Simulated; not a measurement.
# HfSiSe: a short molecular-dynamics run

A trajectory of HfSiSe, a slab with 6 atoms that was not relaxed first: 60 steps of 1.5 fs under a Langevin thermostat at 100 K.

All numbers below are computed with an electronic-structure code (DFT PBE, plane waves, PAW, scalar-relativistic, no spin polarisation).

## 1. The system as given

The cell holds 6 atoms (Hf2Se2Si2): a = 3.590 Å, b = 3.632 Å, c = 15.948 Å, α = 90.00°, β = 90.00°, γ = 89.53°.

Coordinates:

```
CELL_PARAMETERS angstrom
3.59049 0.00000 0.00000
0.02983 -3.63161 0.00000
0.00000 0.00000 15.94847
ATOMIC_POSITIONS crystal
Hf 0.50256 0.02114 0.07071
Hf 0.05158 0.49663 0.31081
Si 0.07869 0.98481 0.44837
Si 0.56664 0.49601 0.45104
Se 0.52981 0.99944 0.24310
Se 0.00567 0.50032 0.13329
```

## 2. Dynamics

Contents of input.yaml:

```yaml
crystal:
  lattice:
    - [3.590491, 0.0, 0.0]
    - [0.029834, -3.631608, 0.0]
    - [0.0, 0.0, 15.948468]
  atoms:
    - { symbol: Hf, position: [0.502559, 0.021141, 0.070705] }
    - { symbol: Hf, position: [0.051583, 0.496629, 0.310814] }
    - { symbol: Si, position: [0.078691, 0.984809, 0.448373] }
    - { symbol: Si, position: [0.566638, 0.496009, 0.451044] }
    - { symbol: Se, position: [0.52981, 0.99944, 0.243096] }
    - { symbol: Se, position: [0.00567, 0.50032, 0.133291] }
kpoints:
  mp_grid: { grid: [4, 4, 1] }
magnetization:
  spin_polarized: false
scf:
  occupations: { method: fermi_dirac, width: 0.05 }
hamiltonian:
  pseudopotentials: { kind: paw }
  xc: pbe
basis:
  ecutwfc: 420
md:
  timestep: 1.5
  n_steps: 60
  ensemble: nvt_langevin
  temperature: 100.0
  initial_velocities: maxwell_boltzmann
  seed: 48929
```

Run with:

```bash
dft run input.yaml --threads 2 --pin off --max-ram 2560MiB --backend cpu --events-out ev --progress --plain --runs-dir out
```

The program printed (excerpt; [...] marks lines left out):

```text
Warning: md: disabling space-group detection — thermal motion breaks the input geometry's symmetry, so no spatial operation reduces the k-mesh or symmetrises the density; time reversal is kept, so that k and −k are solved as one point where they differ and the mesh holds both, and exact [...]
Warning: RAYON_NUM_THREADS=2 ignored (pool sized by the plan → 2); use --threads N
[...]
Pseudopotentials: kind: paw
Pseudopotential: Hf, paw, valence charge 26, recommended cutoff 420 eV (normal), Hf.paw
Pseudopotential: Si, paw, valence charge 4, recommended cutoff 420 eV (normal), Si.paw
Pseudopotential: Se, paw, valence charge 16, recommended cutoff 420 eV (normal), Se.paw
Functional definition: PBE
[...]
Crystal: 6 atoms, lattice volume = 207.956 Å³
Basis set: ecut = 420 eV, 4027 PW (Γ), exchange–correlation on 48×50×216 points (8 copies of the dense FFT grid, shifted against one another)
Bands: 56, of which v1, the nominal top of the filled ones, is band 46 counted from 1 (45 counted from 0)
Symmetry: 1 space group operations
k-points: 10 of 16 (time reversal used)
[...]
SCF iter   1: F=—  HF=-43653.870817 eV  |F-HF|=—  |Δ(HF+E_count)|=         —  Δρ=6.86e-3  dr2=1.79e0  ethr=1.77e-3  ⟨swp⟩=7.4  Hψ=2241  notcnv=0  defer=2
[...]
md step     0: t =     0.00 fs  T =    83.3 K  F+E_penalty+E_count = -43653.80545951 eV  E_kin = 0.064630 eV  (12 SCF iters)
[...]
md step     1: t =     1.50 fs  T =   105.3 K  F+E_penalty+E_count = -43653.80974458 eV  E_kin = 0.081669 eV  (7 SCF iters)
[...]
SCF iter   6: F=—  HF=-43653.814637 eV  |F-HF|=—  |Δ(HF+E_count)|=   2.51e-8  Δρ=2.86e-6  dr2=7.08e-8  ethr=8.05e-10  ⟨swp⟩=2.0  Hψ=607  notcnv=0
```

## 3. The output, continued

The log, continued (excerpt; [...] marks lines left out):

```text
SCF iter   7: F=—  HF=-43653.814637 eV  |F-HF|=—  |Δ(HF+E_count)|=  7.42e-10  Δρ=1.46e-6  dr2=6.24e-9  ethr=7.69e-11  ⟨swp⟩=2.1  Hψ=848  notcnv=0
[...]
md step     2: t =     3.00 fs  T =   110.7 K  F+E_penalty+E_count = -43653.81463656 eV  E_kin = 0.085854 eV  (8 SCF iters)
[...]
md step    16: t =    24.00 fs  T =   168.9 K  F+E_penalty+E_count = -43653.87724646 eV  E_kin = 0.131001 eV  (4 SCF iters)
[...]
md step    30: t =    45.00 fs  T =   215.5 K  F+E_penalty+E_count = -43653.92233855 eV  E_kin = 0.167123 eV  (9 SCF iters)
[...]
md step    44: t =    66.00 fs  T =   222.3 K  F+E_penalty+E_count = -43654.00033995 eV  E_kin = 0.172387 eV  (4 SCF iters)
[...]
md step    58: t =    87.00 fs  T =   233.6 K  F+E_penalty+E_count = -43654.08685752 eV  E_kin = 0.181181 eV  (5 SCF iters)
md step    59: t =    88.50 fs  T =   231.4 K  F+E_penalty+E_count = -43654.09664521 eV  E_kin = 0.179485 eV  (5 SCF iters)
[...]
md step    60: t =    90.00 fs  T =   239.3 K  F+E_penalty+E_count = -43654.10730160 eV  E_kin = 0.185625 eV  (9 SCF iters)
SCF converged after 9 iterations
Free energy (F): -43654.107302 eV
[...]
E sigma→0 (E₀):  -43654.078837 eV
Entropy (-TS):   -0.056929 eV (-9.488 meV/atom)
Fermi energy:    6.361107 eV
[...]
--- Forces (eV/Å), atoms counted from 1 ---
  atom   1  Hf     0.22514129    -0.51395330     0.98865182
  atom   2  Hf     0.41795756    -0.46817361     0.08053758
  atom   3  Si    -0.04934432     0.09643476     0.18966048
  atom   4  Si    -0.27445781     0.16012313     0.27787017
  atom   5  Se    -0.29389589     0.17591143    -0.48633046
  atom   6  Se    -0.02540136     0.54965692    -1.05041472
[...]
--- MD trajectory: 60 steps, t = 0.0 → 90.0 fs ---
  final state: T = 239.3 K   F+E_penalty+E_count = -43654.10730160 eV   E_kin = 0.185625 eV
```

Wall time 2 min (2 threads of Intel Xeon 6975P-C (Granite Rapids), shared host); peak memory 0.59 GiB.

## 4. What the atoms did

The trajectory, every 3 steps (energies from step 0); msd is the mean square displacement from the start, the centre of mass held:

```
time (fs)  T (K)  potential energy change (meV/atom)  msd Se (Å²)  msd Si (Å²)  msd Hf (Å²)
      0.0     83                                 0.0        0.000        0.000        0.000
      4.5    120                                -2.4        0.000        0.000        0.000
      9.0    119                                -5.0        0.000        0.001        0.000
     13.5    147                                -7.4        0.001        0.002        0.000
     18.0    161                                -9.6        0.002        0.003        0.000
     22.5    157                               -11.5        0.003        0.005        0.001
     27.0    157                               -12.8        0.004        0.008        0.001
     31.5    166                               -14.2        0.006        0.010        0.001
     36.0    147                               -15.8        0.008        0.012        0.001
     40.5    185                               -17.6        0.011        0.015        0.002
     45.0    215                               -19.5        0.014        0.016        0.002
     49.5    216                               -22.0        0.019        0.017        0.002
     54.0    251                               -24.9        0.024        0.018        0.003
     58.5    208                               -28.0        0.029        0.018        0.003
     63.0    205                               -30.8        0.035        0.017        0.004
     67.5    221                               -33.3        0.042        0.017        0.004
     72.0    220                               -35.7        0.050        0.018        0.005
     76.5    210                               -38.3        0.058        0.018        0.006
     81.0    231                               -41.3        0.066        0.018        0.007
     85.5    251                               -45.3        0.076        0.018        0.007
     90.0    239                               -50.3        0.086        0.018        0.008
```

time (fs), T (K) and a bar:
```
      0.0         83 
      4.5        120 ######
      7.5        113 #####
     12.0        147 ###########
     15.0        149 ############
     19.5        146 ###########
     24.0        169 ###############
     27.0        157 #############
     31.5        166 ###############
     34.5        171 ################
     39.0        177 #################
     43.5        189 ###################
     46.5        206 ######################
     51.0        252 ##############################
     55.5        242 ############################
     58.5        208 ######################
     63.0        205 ######################
     66.0        222 #########################
     70.5        230 ##########################
     75.0        200 #####################
     78.0        221 ########################
     82.5        233 ###########################
     85.5        251 ##############################
     90.0        239 ############################
```

## 5. Snapshots as a file

Positions (Å) and forces (eV/Å):

```xyz
6
Lattice="3.590 0.000 0.000 0.030 -3.632 0.000 0.000 0.000 15.948" Properties=species:S:1:pos:R:3:forces:R:3 pbc="T T T" time_fs=12.0 T=147 dE=-0.0396
Hf    1.796   -0.062    1.134    0.204    0.334   -0.032
Hf    0.195   -1.806    4.960   -0.197   -0.071    0.477
Si    0.304   -3.616    7.168   -0.115   -0.090   -0.153
Si    2.072   -1.822    7.206   -0.113    0.088   -0.147
Se    1.943   -3.628    3.878    0.145    0.031    0.652
Se    0.043   -1.823    2.096    0.075   -0.291   -0.798
6
Lattice="3.590 0.000 0.000 0.030 -3.632 0.000 0.000 0.000 15.948" Properties=species:S:1:pos:R:3:forces:R:3 pbc="T T T" time_fs=22.5 T=157 dE=-0.0688
Hf    1.787   -0.050    1.144    0.300    0.271   -0.127
Hf    0.191   -1.805    4.966   -0.115   -0.131    0.404
Si    0.287   -3.655    7.175   -0.013    0.114   -0.176
Si    2.090   -1.831    7.206   -0.243   -0.024   -0.140
Se    1.949   -3.623    3.882    0.129   -0.023    0.654
Se    0.053   -1.826    2.061   -0.058   -0.207   -0.615
6
Lattice="3.590 0.000 0.000 0.030 -3.632 0.000 0.000 0.000 15.948" Properties=species:S:1:pos:R:3:forces:R:3 pbc="T T T" time_fs=33.0 T=162 dE=-0.0883
Hf    1.783   -0.036    1.151    0.380    0.161   -0.131
Hf    0.187   -1.800    4.975   -0.061   -0.216    0.359
Si    0.272   -3.693    7.186    0.069    0.318   -0.184
Si    2.097   -1.837    7.200   -0.340   -0.132   -0.122
Se    1.951   -3.617    3.893    0.143   -0.056    0.579
Se    0.066   -1.832    2.023   -0.191   -0.075   -0.502
6
Lattice="3.590 0.000 0.000 0.030 -3.632 0.000 0.000 0.000 15.948" Properties=species:S:1:pos:R:3:forces:R:3 pbc="T T T" time_fs=45.0 T=215 dE=-0.1169
Hf    1.783   -0.021    1.157    0.374    0.025   -0.009
Hf    0.182   -1.793    4.985    0.042   -0.290    0.280
Si    0.272   -3.720    7.178    0.096    0.431   -0.120
Si    2.104   -1.844    7.175   -0.416   -0.166   -0.045
Se    1.954   -3.613    3.914    0.114   -0.070    0.379
Se    0.066   -1.837    1.972   -0.210    0.070   -0.485
6
Lattice="3.590 0.000 0.000 0.030 -3.632 0.000 0.000 0.000 15.948" Properties=species:S:1:pos:R:3:forces:R:3 pbc="T T T" time_fs=57.0 T=221 dE=-0.1623
Hf    1.784   -0.010    1.159    0.333   -0.115    0.216
Hf    0.175   -1.790    5.003    0.211   -0.312    0.144
Si    0.279   -3.721    7.161    0.040    0.394   -0.012
Si    2.097   -1.853    7.148   -0.399   -0.104    0.086
Se    1.966   -3.613    3.939   -0.029   -0.070    0.123
Se    0.060   -1.843    1.910   -0.156    0.206   -0.557
6
Lattice="3.590 0.000 0.000 0.030 -3.632 0.000 0.000 0.000 15.948" Properties=species:S:1:pos:R:3:forces:R:3 pbc="T T T" time_fs=67.5 T=221 dE=-0.1996
Hf    1.789   -0.004    1.164    0.281   -0.238    0.413
Hf    0.169   -1.789    5.019    0.340   -0.345    0.071
Si    0.278   -3.712    7.152   -0.014    0.309    0.062
Si    2.085   -1.866    7.134   -0.350   -0.022    0.181
Se    1.979   -3.619    3.958   -0.171   -0.023   -0.062
Se    0.055   -1.852    1.860   -0.085    0.319   -0.665
6
Lattice="3.590 0.000 0.000 0.030 -3.632 0.000 0.000 0.000 15.948" Properties=species:S:1:pos:R:3:forces:R:3 pbc="T T T" time_fs=78.0 T=221 dE=-0.2359
Hf    1.794    0.003    1.170    0.249   -0.393    0.673
Hf    0.164   -1.790    5.032    0.427   -0.393    0.071
Si    0.271   -3.699    7.143   -0.047    0.204    0.127
Si    2.075   -1.889    7.127   -0.315    0.076    0.237
Se    1.987   -3.628    3.977   -0.271    0.046   -0.269
Se    0.050   -1.861    1.807   -0.044    0.460   -0.840
6
Lattice="3.590 0.000 0.000 0.030 -3.632 0.000 0.000 0.000 15.948" Properties=species:S:1:pos:R:3:forces:R:3 pbc="T T T" time_fs=90.0 T=239 dE=-0.3018
Hf    1.797    0.006    1.182    0.225   -0.514    0.989
Hf    0.160   -1.795    5.044    0.418   -0.468    0.081
Si    0.250   -3.684    7.134   -0.049    0.096    0.190
Si    2.054   -1.909    7.122   -0.274    0.160    0.278
Se    1.987   -3.645    3.995   -0.294    0.176   -0.486
Se    0.045   -1.867    1.742   -0.025    0.550   -1.050
```

## 6. What came out

| quantity | value |
| --- | --- |
| length | 60 steps of 1.5 fs |
| temperature, first and last step | 83 and 239 K |
| temperature, second half | mean 224 K, from 200 to 252 K |
| potential energy, second half | -33 meV/atom from the start |
| mean square displacement, second half | Se 0.045, Si 0.018, Hf 0.005 Å² |

What this shows: Against a set 100 K the second half averages 224 K with a spread of 15 K (in equilibrium 6 atoms would scatter by about 33 K, over a far longer run); the potential energy of that half lies 33 meV/atom under the start, so the atoms have moved to lower-lying arrangements, and the energy set free heats the cell. No atom gets farther than 0.39 Å from its start, with the drift of the whole removed, against a typical distance of 2.7 Å between sites at the start. Averages from a run of 90 fs with 6 atoms are rough.
